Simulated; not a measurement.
CaSiO3 (cubic perovskite), relaxed with r2SCAN: 3 runs in a plane-wave code, each a construction of maximally localised Wannier functions. Space group Pm-3m (No. 221), cubic; a = 3.571 Å in the conventional setting, 9.11 Å³ an atom. Ca is surrounded by 12 O at 2.52 Å; Si is surrounded by 6 O at 1.79 Å; O is surrounded by 2 Si at 1.79 Å and 4 Ca at 2.52 Å. Computed, not measured; no magnetism was allowed, and whether the structure is a known phase isn't checked.

```
Ca Si O
1.0
     3.57084    0.00000    0.00000
     0.00000    3.57084    0.00000
     0.00000    0.00000    3.57084
Ca Si O
1 1 3
Cartesian
  0.0000 0.0000 0.0000
  1.7854 1.7854 1.7854
  1.7854 1.7854 0.0000
  1.7854 0.0000 1.7854
  0.0000 1.7854 1.7854
```

Windows count from the top of the filled bands; a dash means that no such window was set (without an outer window there is no disentanglement). Rows marked drawn have settings drawn at random (some not listed).

```csv
functional,SCF mesh,trial orbitals,functions,mesh,window (eV),frozen (eV),settings,Ω total (Å²),Ω invariant (Å²),largest spread (Å²),least projectability,"interpolation miss of the model's filled bands (eV, to the nearest computed level)"
PBE,6×6×6,O p,9,6×6×6,–,–,chosen,8.69,8.66,0.97,0.75,0.004
r2SCAN,6×6×6,O p,9,6×6×6,–,–,chosen,8.37,8.35,0.93,0.78,0.003
PBE,6×6×6,O p,9,6×6×6,-24.7 to +19.7,–,drawn,4.60,4.59,0.53,0.88,2.780
```

Timing: 3 timed runs behind this (inputs of 5 atoms) took 1.7 to 9.4 s of wall time each, on 2 threads of AMD EPYC 7R13 (Zen 3). Launch command: `dft run input.yaml --threads 2 --pin off --max-ram 20275MiB --backend cpu --events-out ev --progress --plain --runs-dir out`. The hosts were shared, so the times are rough. The program was a development build.
